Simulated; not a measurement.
Level of theory: DFT PBE, scalar-relativistic, plane waves, PAW. All cells share a 420 eV cutoff and Γ-centred k meshes spaced at most about 0.3 Å⁻¹ (about 0.25 or finer for metals, 2π included). No spin polarisation.

These are static total energies at zero pressure.

Problem. Which of these relaxed structures of GaSi2S2 is the lowest in energy?
A.

Space group P6_3/mmc (No. 194). a = 3.313 Å, b = 3.313 Å, c = 20.471 Å, α = 90.00°, β = 90.00°, γ = 120.00°
```tsv
atom	site	symmetry	x	y	z
Ga	2c	-6m2	0.6667	0.3333	0.7500
Si	4e	3m.	0.0000	0.0000	0.6565
S	4f	3m.	0.6667	0.3333	0.0928
```

B.

Space group R-3m:H (No. 166). a = 3.345 Å, b = 3.345 Å, c = 31.349 Å, α = 90.00°, β = 90.00°, γ = 120.00°
```tsv
atom	site	symmetry	x	y	z
Ga	3a	-3m	0.0000	0.0000	0.0000
Si	6c	3m	0.6667	0.3333	0.9402
S	6c	3m	0.3333	0.6667	0.8990
```

C.

Space group P-3m1 (No. 164). a = 3.600 Å, b = 3.600 Å, c = 22.940 Å, α = 90.00°, β = 90.00°, γ = 120.00°
```
atom  site  symmetry       x       y       z
  Ga    2d       3m. 0.6667  0.3333  0.8748
  Si    2d       3m. 0.3333  0.6667  0.0199
  Si    2d       3m. 0.3333  0.6667  0.3518
   S    2d       3m. 0.3333  0.6667  0.8272
   S    2d       3m. 0.6667  0.3333  0.4063
```

Solution. C. The next of these, B, lies 43 meV/atom higher. C holds Si–Si nets (shortest 2.27 Å) (bonds between like non-metal atoms; other contacts aren't counted). All come from invented guesses. The lowest form computed isn't among them: it has space group P-3m1 (No. 164), 20.9 Å³/atom and lies 26 meV/atom below the best shown.

The k mesh leaves some 4 meV/atom of noise in the energy of each metallic cell. No dispersion correction is applied, so the spacing and binding between layers, chains or molecules are poorly described (P-3m1, R-3m, P6_3/mmc), and this can change margins and order among such cells. In R-3m an odd number of electrons in the primitive cell allows no gap without spin; a larger cell or a magnetic state could open one. Cells relaxed within their symmetry can be saddle points. Some types were kept out of the candidates beforehand, so the set may lack a known form.
